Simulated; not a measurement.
YbS (zincblende type), DFT, PBEsol, PAW with the program's default frozen-core files, scalar-relativistic, on 1 thread of Arm Neoverse V2 (shared host).

Command: `dft run input.yaml --threads 1 --pin off --max-ram 3072MiB --backend cpu --events-out ev --progress --plain --runs-dir out`

```yaml
crystal:
  lattice:
    - [0.0, 2.7831173217, 2.7831173217]
    - [2.7831173217, 0.0, 2.7831173217]
    - [2.7831173217, 2.7831173217, 0.0]
  atoms:
    - { symbol: Yb, position: [0.0, 0.0, 0.0] }
    - { symbol: S, position: [0.25, 0.25, 0.25] }
kpoints:
  mp_grid: { grid: [11, 11, 11] }
scf:
  occupations: { method: fermi_dirac, width: 0.08 }
hamiltonian:
  xc: pbesol
  pseudopotentials: { kind: paw }
output:
  forces: true
  stress: true
  eigenvalues: true
  populations: true
```

Question: How large is the problem that the program sets up?

Answer: 56 irreducible k-points, 869 plane waves at Γ, 19 bands.

Question: About how long does it take?

Answer: 6.5 s of wall time for 9 SCF iterations. Times on shared machines scatter by tens of per cent.
